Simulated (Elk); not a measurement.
# A metal with nuclear charge 80.26 (Hg–Tl)

The nuclei carry fractional charges, and the cell as many electrons: an alchemical model of alloying.

Elk 11.2.3 (with local patches), all-electron APW+lo, PBE, scalar-relativistic bands, R·Kmax = 7.5, lmax = 8, energies extrapolated to zero smearing, Fermi–Dirac smearing of 0.054 eV, spheres of 2.60 bohr, meshes bcc 14×14×14, fcc 13×13×13, hcp 13×13×7; all structures at 30.05 Å³/atom, hcp at c/a = 1.62. For eight real non-magnetic metals such differences agreed with a second LAPW code within 2 meV/atom on the same meshes, but the meshes themselves leave up to 10 meV/atom. N(EF) comes from the interpolated density of states. The volume was set, not relaxed.

```
structure  E − E(bcc, no spin) (meV/atom)  N(EF), interpolated DOS (states/eV/atom)
      bcc                             0.0                                         ?
      fcc                            -9.6                                         ?
      hcp                            -0.6                                      0.41
```

Q: What belongs in the row "bcc", column "N(EF), interpolated DOS (states/eV/atom)"?

A: 0.35.

Q: Give the missing entry: row "fcc", column "N(EF), interpolated DOS (states/eV/atom)".

A: 0.34.

Time and hardware: 3 timed runs behind this took 25 to 64 s of wall time each, on one thread of Arm Neoverse N1. Launch command: `OMP_NUM_THREADS=1 elk`. The hosts were shared, so the times are rough.
